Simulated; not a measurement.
**LuN (rocksalt): how the settings move a single-point run**

Question: which choices in the input matter for LuN (rocksalt)?

Method: reference: DFT PBE, spin-orbit coupling, plane waves, PAW.

3 further runs of the same task are left out: 3 that didn't finish.

**1. The starting structure**

It takes space group Fm-3m (No. 225, cubic). Conventional cell: a = 4.757 Å, b = 4.757 Å, c = 4.757 Å, α = 90.00°, β = 90.00°, γ = 90.00°. Lu (site symmetry m-3m) has 6 N at 2.38 Å as nearest neighbours. N (site symmetry m-3m) is surrounded by 6 Lu at 2.38 Å.

Coordinates:

```
CELL_PARAMETERS angstrom
0.00000 2.37840 2.37840
2.37840 0.00000 2.37840
2.37840 2.37840 0.00000
ATOMIC_POSITIONS crystal
Lu 0.50000 0.50000 0.50000
N 0.00000 0.00000 0.00000
```

**2. Baseline**

Contents of input.yaml:

```yaml
crystal:
  lattice:
    - [0.0, 2.3784030831, 2.3784030831]
    - [2.3784030831, 0.0, 2.3784030831]
    - [2.3784030831, 2.3784030831, 0.0]
  atoms:
    - { symbol: Lu, position: [0.5, 0.5, 0.5] }
    - { symbol: "N", position: [0.0, 0.0, 0.0] }
basis:
  ecutwfc: 420
  ecutrho_ratio: 4
kpoints:
  mp_grid: { grid: [12, 12, 12] }
hamiltonian:
  xc: pbe
scf:
  occupations: { method: gaussian, width: 0.05 }
output:
  forces: true
  stress: true
  eigenvalues: true
  populations: true
  hubbard: { sites: [{ species: Lu, l: f }] }
magnetization:
  noncollinear: true
  spin_orbit: true
```

Run with:

```bash
$ dft run input.yaml --threads 4 --pin off --max-ram 8192MiB --backend cpu --events-out ev --progress --plain --runs-dir out
```

**3. The same system, input altered**

Edit input.yaml of step 2 so:

```diff
@@ -8,2 +8,3 @@
     - { symbol: "N", position: [0.0, 0.0, 0.0] }
+  symmetry: { detect: false }
 basis:
@@ -15,2 +16,3 @@
   xc: pbe
+  dispersion: d4
 scf:
@@ -20,5 +22,2 @@
   stress: true
-  eigenvalues: true
-  populations: true
-  hubbard: { sites: [{ species: Lu, l: f }] }
 magnetization:
```

**5. Changed: occupations.method tetrahedron, mixing.algorithm anderson, mixing.beta 0.3, mixing.ndim 16, width left out**

Edit input.yaml of step 2 so:

```diff
@@ -16,3 +16,4 @@
 scf:
-  occupations: { method: gaussian, width: 0.05 }
+  occupations: { method: tetrahedron }
+  mixing: { algorithm: anderson, beta: 0.3, ndim: 16 }
 output:
@@ -20,5 +21,2 @@
   stress: true
-  eigenvalues: true
-  populations: true
-  hubbard: { sites: [{ species: Lu, l: f }] }
 magnetization:
```

**6. Changed: mp_grid.grid [15, 15, 15]**

Edit input.yaml of step 2 so:

```diff
@@ -12,3 +12,3 @@
 kpoints:
-  mp_grid: { grid: [12, 12, 12] }
+  mp_grid: { grid: [15, 15, 15] }
 hamiltonian:
@@ -20,5 +20,2 @@
   stress: true
-  eigenvalues: true
-  populations: true
-  hubbard: { sites: [{ species: Lu, l: f }] }
 magnetization:
```

**7. The same system, input altered**

Edit input.yaml of step 2 so:

```diff
@@ -17,2 +17,4 @@
   occupations: { method: gaussian, width: 0.05 }
+  algorithm: direct_min
+  convergence: { dr2_threshold: 0.0001 }
 output:
@@ -20,5 +22,6 @@
   stress: true
-  eigenvalues: true
-  populations: true
-  hubbard: { sites: [{ species: Lu, l: f }] }
+  write_density: true
+  write_potential: true
+  elf: true
+  volumetric_format: npy
 magnetization:
```

(Steps that only read results are left out.)

**Question.** What will these runs give? Wanted: for each run, ending; energy change; pressure; gap; force.

As calculated:

| run | ending | energy change | pressure (GPa) | gap (eV) | force (eV/Å) | cycles | time |
| --- | --- | --- | --- | --- | --- | --- | --- |
| reference | converged | 0 | 0.0 | 0.00 | 0.00 | 8 | 5.6 s |
| 1: symmetry.detect false, dispersion d4 | timeout | - | - | - | - | - | 70 s |
| 2: occupations.method tetrahedron, mixing.algorithm anderson, mixing.beta 0.3, mixing.ndim 16, width left out | converged | +0.2 meV/atom (σ→0) | 0.1 | 0.00 | 0.00 | 11 | 5.8 s |
| 3: mp_grid.grid [15, 15, 15] | converged | -0.1 meV/atom | 0.0 | 0.00 | 0.00 | 8 | 6.1 s |
| 4: scf.algorithm direct_min, dr2_threshold 0.0001 | converged | 0.0 meV/atom | 0.0 | 0.00 | 0.00 | 5 | 15 s |

Times don't compare one to one where runs were asked for different outputs or read a saved state (see the inputs); cycles may leave out searches for a lower state.

Residual by cycle in the longest SCF loop of each run; runs are numbered as in the table. The quantity is the density residual dr2, in eV.

| cycle | reference | run 1 | run 2 | run 3 | run 4 |
| --- | --- | --- | --- | --- | --- |
| 1 | 0.643 | 0.643 | 0.643 | 0.642 | 0.647 |
| 2 | 0.152 | 0.152 | 0.152 | 0.152 | 0.0694 |
| 3 | 0.0513 | 0.0511 | 0.0607 | 0.0515 | 0.0108 |
| 4 | 6.4e-4 | 5.7e-4 | 0.00301 | 5.6e-4 | 1.1e-4 |
| 5 | 3.6e-4 | 5.0e-4 | 0.0137 | 5.4e-4 | 1.7e-5 |
| 6 | 1.9e-5 | - | 1.4e-5 | 1.3e-5 | - |
| 7 | 3.8e-7 | - | 1.9e-4 | 2.4e-7 | - |
| 8 | 3.9e-9 | - | 3.2e-6 | 1.8e-9 | - |
| 9 | - | - | 3.2e-8 | - | - |
| 10 | - | - | 4.0e-8 | - | - |
| 11 | - | - | 1.3e-10 | - | - |

**Reading.** 1 of the 4 altered inputs did not end normally.

Run times: 6 timed runs behind this (inputs of 2 atoms; 2 unconverged or failed) lasted 5.6 to 70 s of wall time each (median 11 s), on 4 threads of Arm Neoverse V1. For example: PBE single point with spin-orbit coupling, 5.6 s. The hosts were shared with other jobs. The program was a development build.
